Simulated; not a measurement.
Level of theory: DFT PBE, scalar-relativistic, plane waves, PAW, and for the lanthanide a 4f-in-core norm-conserving potential. All cells share a 690 eV cutoff and Γ-centred k meshes spaced at most about 0.3 Å⁻¹ (about 0.25 or finer for metals, 2π included). No spin polarisation.

All energies are static (0 K, no zero-point motion).

Task: Order these relaxed structures of NaSmBr₃ by energy, lowest first, with the energy over the lowest of them.
A.

```
CELL_PARAMETERS angstrom
5.73021 0.00000 0.00000
0.00000 5.73021 0.00000
0.00000 0.00000 5.73021
ATOMIC_POSITIONS crystal
Na 0.00000 0.00000 0.00000
Sm 0.50000 0.50000 0.50000
Br 0.50000 0.50000 0.00000
Br 0.00000 0.50000 0.50000
Br 0.50000 0.00000 0.50000
```

B.

```
CELL_PARAMETERS angstrom
5.26348 0.00000 0.00000
0.00000 5.26348 0.00000
0.00000 0.00000 5.26348
ATOMIC_POSITIONS crystal
Na 0.50000 0.50000 0.50000
Sm 0.00000 0.00000 0.00000
Br 0.50000 0.50000 0.00000
Br 0.00000 0.50000 0.50000
Br 0.50000 0.00000 0.50000
```

C.

```
CELL_PARAMETERS angstrom
4.97117 0.00000 0.00000
0.00000 4.97117 0.00000
0.00000 0.00000 7.23557
ATOMIC_POSITIONS crystal
Na 0.50000 0.50000 0.58143
Sm 0.00000 0.00000 0.15036
Br 0.50000 0.50000 0.96605
Br 0.50000 0.00000 0.36329
Br 0.00000 0.50000 0.36329
```

Result: A (0 meV/atom), C (112 meV/atom), B (424 meV/atom). Forms: A cubic perovskite type, Pm-3m; C P4mm; B cubic perovskite type, Pm-3m. Counting Br atoms around Na and Sm (those within 1.25 times the shortest such distance or 1.15 times the sum of covalent radii, 1.27 where that leaves under three; the shortest distance is added where it exceeds 1.18 times the sum of covalent radii): A has Na 12 from 4.1 Å, Sm 6; C has Na 5, Sm 4; B has Na 6, Sm 12. All come from invented guesses.

In Pm-3m at 37.6 Å³/atom, P4mm, Pm-3m at 29.2 Å³/atom an odd number of valence electrons (the lanthanide is held trivalent, its 4f shell in the core) allows no gap without spin; another valence of the lanthanide, a larger cell or a magnetic state could open one. Cells relaxed within their symmetry can be saddle points. Some candidate types were left out of the draw beforehand, so a known form may be missing.

The lanthanide is trivalent by construction, without f bands, f moments or other valences.
